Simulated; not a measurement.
# Cs2TiBr6: the cell at several levels of theory

One table from this session's results is given with a row withheld; the runs are named, their logs left out.

Program: an electronic-structure code. PAW datasets, plane waves, zero pressure. Computed, not measured; no magnetism was allowed, and the structure may never have been made.

## Starting point

It is cubic, Fm-3m (No. 225); conventional cell a = 11.517 Å, 42.43 Å³ an atom. Cs has 12 Br at 4.08 Å; Ti has 6 Br at 2.72 Å; Br has 1 Ti at 2.72 Å.

The structure in full:

```cif
data_structure
_symmetry_space_group_name_H-M 'Fm-3m'
_symmetry_Int_Tables_number 225
_cell_length_a 11.5171
_cell_length_b 11.5171
_cell_length_c 11.5171
_cell_angle_alpha 90.000
_cell_angle_beta 90.000
_cell_angle_gamma 90.000
_cell_volume 1527.66
loop_
_atom_site_label
_atom_site_type_symbol
_atom_site_symmetry_multiplicity
_atom_site_Wyckoff_symbol
_atom_site_fract_x
_atom_site_fract_y
_atom_site_fract_z
_atom_site_occupancy
Cs1 Cs 8 c 0.25000 0.75000 0.75000 1
Ti1 Ti 4 a 0.00000 0.00000 0.00000 1
Br1 Br 24 e 0.76415 0.00000 0.00000 1
```

The first run:

input.yaml

```yaml
crystal:
  lattice:
    - [0.0, 5.758537556, 5.758537556]
    - [5.758537556, 0.0, 5.758537556]
    - [5.758537556, 5.758537556, 0.0]
  atoms:
    - { symbol: Cs, position: [0.25, 0.25, 0.25] }
    - { symbol: Cs, position: [0.75, 0.75, 0.75] }
    - { symbol: Ti, position: [0.0, 0.0, 0.0] }
    - { symbol: Br, position: [0.2358490566, 0.7641509434, 0.7641509434] }
    - { symbol: Br, position: [0.2358490566, 0.7641509434, 0.2358490566] }
    - { symbol: Br, position: [0.7641509434, 0.2358490566, 0.7641509434] }
    - { symbol: Br, position: [0.7641509434, 0.2358490566, 0.2358490566] }
    - { symbol: Br, position: [0.7641509434, 0.7641509434, 0.2358490566] }
    - { symbol: Br, position: [0.2358490566, 0.2358490566, 0.7641509434] }
kpoints:
  mp_grid: { grid: [4, 4, 4] }
hamiltonian:
  xc: pbe
scf:
  occupations: { method: fermi_dirac, width: 0.02 }
relax:
  f_tol: 0.005
  cell: {}
```

Launch:

```console
dft run input.yaml --threads 4 --pin off --max-ram 7372MiB --backend cpu --events-out ev --progress --plain --runs-dir out
```

Among the steps run: PBE: cell and atoms; r2SCAN: cell and atoms; Relaxing with PBEsol; LDA: cell and atoms.

One of the session's tables, all rows but one given; the rest of the session is left out.

It belongs to the step «The cells side by side». 

| level | a (Å) | volume (Å³/atom) |
| --- | --- | --- |
| PBE | 11.077 | 37.756 |
| r2SCAN | 10.830 | 35.280 |
| PBEsol | ? | ? |
| LDA | 10.305 | 30.395 |

Q: Estimate the row for PBEsol from the others.

**Answer.** a (Å): 10.635; volume (Å³/atom): 33.412. In the column «a (Å)» it lies between LDA (10.305) and r2SCAN (10.830).

The first relaxation changed the volume by -11.0 % from the start. The volume runs from LDA (least) to PBE (most), a spread of 24.2 %, or 7.5 % in length if all axes shared it alike.

Wall-clock times with 9 atoms in the input: LDA relaxation, 13 s; PBEsol relaxation, 14 s; PBE relaxation, 17 s; r2SCAN relaxation, 26 s. They ran on 4 threads of Arm Neoverse V1. The times give a sense of scale, and aren't a controlled comparison. The hosts were shared with other jobs. The program was a development build.
